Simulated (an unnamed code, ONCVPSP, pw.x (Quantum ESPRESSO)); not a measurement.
From atom to crystal: ONCV potential for H

hydrogen (H), optimised norm-conserving Vanderbilt (ONCV), made with ONCVPSP 4.0.1 (PBE, scalar-relativistic). Core none, reference 1s1. Waves: 1s: rc 1.25 bohr, ncon 4, nbas 9, qcut 5.4 1/bohr, 2 projectors, debl 1.5 Ha; p scattering state at 0.07 Ha: rc 1.05 bohr, ncon 4, nbas 8, qcut 6.8 1/bohr, 2 projectors, debl 0.6 Ha. Local part: polynomial inside 0.80 bohr (lpopt 5, dvloc0 0 Ha). Core correction: none.

Atomic tests: cutoffs needed: 12 Ha and 32 Ha (the cutoffs (Ha) at which the residual kinetic energy of the hardest occupied pseudo-wave falls to 1 and 0.1 mHa per electron); ghost test: no bound ghost flagged; no localised positive-energy state flagged.

Crystal test: fcc H in pw.x 7.5, no spin, 18³ k-points, Fermi–Dirac smearing 0.01 Ry, cutoffs 75/300 Ry. The reference is all-electron LAPW (unnamed code) with the same functional, mesh and smearing; V0 and B0 come from Birch–Murnaghan fits to the pressures at five volumes. Errors are pseudo minus all-electron; Δ is the rms difference of the E(V) curves that follow from these fits, minima aligned, over ±6 % about the mean V0. Mesh and smearing are coarse, so the numbers serve the comparison and aren't converged zero-temperature values; the lattice is a test structure that the element need not adopt.

All-electron: a0 = 2.282 Å (V0 = 2.97 Å³/atom), B0 = 107.9 GPa.

Q: How far does the potential miss the all-electron equation of state?

A: mean pressure error (GPa): -0.25; a0 (Å): 2.280; a0 error (%): -0.08; B0 error (%): -0.4; Δ (meV/atom): 0.2.

| V (Å³/atom) | P all-electron (GPa) | P pseudo (GPa) |
| --- | --- | --- |
| 2.826 | 5.78 | 5.46 |
| 2.901 | 2.63 | 2.35 |
| 2.975 | -0.20 | -0.45 |
| 3.049 | -2.74 | -2.96 |
| 3.124 | -5.03 | -5.22 |

Q: At the middle volume, how do free energy and pressure move when the wave cutoff is lowered (ecutrho kept at four times it)?

A:

```csv
cutoff (Ry),shift of F (meV/atom),shift of P (GPa)
34,+2.6,-0.11
45,+2.0,-0.03
60,+0.5,-0.17
```

Input at the middle volume:

```
&control
  calculation='scf', prefix='x', pseudo_dir='./', outdir='./tmp', tstress=.true., disk_io='none'
/
&system
  ibrav=0, nat=1, ntyp=1, ecutwfc=75, ecutrho=300, nbnd=7,
  occupations='smearing', smearing='fd', degauss=0.01
/
&electrons
  conv_thr=1e-09, mixing_beta=0.4, electron_maxstep=70
/
ATOMIC_SPECIES
H 1.0 H.UPF
CELL_PARAMETERS angstrom
  0.00000000 1.14152561 1.14152561
  1.14152561 0.00000000 1.14152561
  1.14152561 1.14152561 0.00000000
ATOMIC_POSITIONS crystal
H 0.0000 0.0000 0.0000
K_POINTS automatic
18 18 18 0 0 0
```

```bash
pw.x < H.scf.in > H.scf.out
```

Lines of the output:

```
Message from routine setup:
     using ibrav=0 with symmetry is DISCOURAGED, use correct ibrav instead
     lattice parameter (alat)  =       3.0507  a.u.
     unit-cell volume          =      20.0763 (a.u.)^3
     number of electrons       =         1.00
     number of Kohn-Sham states=            7
     kinetic-energy cutoff     =      75.0000  Ry
     charge density cutoff     =     300.0000  Ry
     scf convergence threshold =      1.0E-09
     Exchange-correlation= PBE
     number of k points=   195  Fermi-Dirac smearing, width (Ry)=  0.0100
     iteration #  1     ecut=    75.00 Ry     beta= 0.40
     total energy              =      -1.07399623 Ry
     estimated scf accuracy    <       0.00000440 Ry
     iteration #  2     ecut=    75.00 Ry     beta= 0.40
     total energy              =      -1.07400075 Ry
     estimated scf accuracy    <       0.00000168 Ry
     iteration #  3     ecut=    75.00 Ry     beta= 0.40
     the Fermi energy is     3.8014 ev
!    total energy              =      -1.07400090 Ry
     estimated scf accuracy    <          5.7E-11 Ry
     smearing contrib. (-TS)   =      -0.00045522 Ry
     The total energy is F=E-TS. E is the sum of the following terms:
     one-electron contribution =       0.63625971 Ry
     hartree contribution      =       0.01698663 Ry
     xc contribution           =      -0.66408939 Ry
     ewald contribution        =      -1.06270263 Ry
     convergence has been achieved in   3 iterations
          total   stress  (Ry/bohr**3)                   (kbar)     P=       -4.45
     Message from routine punch:
     Nothing written, as per user request (disk_io='none')
```

The run at the middle volume (195 k-points, 3 iterations) took about 5.7 s on one core of a shared host (Intel(R) Xeon(R) Processor @ 2.60GHz, 24 threads, 32 GiB, load 20).
